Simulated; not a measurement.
## SnS2 (CdI2 type): gap against strain (uniaxial along z, other directions held)

SnS2 in the CdI2-type structure, relaxed with r2SCAN+rVV10 in a PAW code, then strained (uniaxial along z, other directions held; changes of length per length, axes as in the cell below) with the atoms relaxed again within the symmetry that is left. Space group P-3m1 (No. 164), trigonal; a = 3.661 Å, c = 5.962 Å in the conventional setting, 23.06 Å³ an atom. Around Sn lie 6 S at 2.57 Å; around S lie 3 Sn at 2.57 Å. The values are computed, spin-unpolarised, and not measurements.

```
Sn S
1.0
     3.66075    0.00000    0.00000
    -1.83038    3.17031    0.00000
     0.00000    0.00000    5.96178
Sn S
1 2
Direct
  0.00000 0.00000 0.00000
  0.33333 0.66667 0.24559
  0.66667 0.33333 0.75441
```

Gaps are the least over each mesh (PBE 12×12×4, r2SCAN 12×12×4, HSE06 6×6×4 when unstrained) and the special points, which keep their unstrained names.

```csv
strain (%),"gap, PBE (eV)","gap, r2SCAN (eV)","gap, HSE06 (eV)","edges, HSE06"
0.0,1.432,1.750,2.315,"Γ–K (0.23) → (0, 0.464, 0.323)"
+1.0,1.477,1.797,2.362,"(-0.099, 0.193, 0) → (0, 0.466, 0.328)"
+1.5,1.496,1.817,–,–
+4.46,1.544,1.867,2.366,"(0, 0.156, -0.130) → (0, 0.477, 0.341)"
```

Problem. Estimate the row for a strain of +0.5 %.

Solution.
```csv
strain (%),"gap, PBE (eV)","gap, r2SCAN (eV)","gap, HSE06 (eV)","edges, HSE06"
+0.5,1.455,1.774,2.338,"Γ–K (0.27) → (0, 0.464, 0.326)"
```

No spin-orbit coupling is included; it can move band edges with weight on the heavy atoms by tenths of an eV.

Where an edge lies off the special points, it is a point of the mesh or the k point where a search put PBE's edge or least direct gap, reused for the other functionals, whose own edges may lie a little apart.

Coordinates of k points refer to the reciprocal vectors of the primitive cell of the runs.

The meshes of the hybrids are coarse, so their gaps aren't converged to the digits shown.

Wall-clock times with 3 atoms in the input: PBE single point (5 runs), 1.4 to 3.2 s each; r2SCAN single point (5 runs), 2.4 to 7.5 s each; HSE06 single point (4 runs), 76 s to 1.8 min each. They ran on 2 to 4 threads of various Arm Neoverse and Intel Xeon processors. Launch command of the longest: `dft run input.yaml --threads 2 --pin off --max-ram 2211MiB --backend cpu --events-out ev --progress --plain --runs-dir out`. This isn't a like-for-like benchmark. The hosts were shared, and the program was a development build.
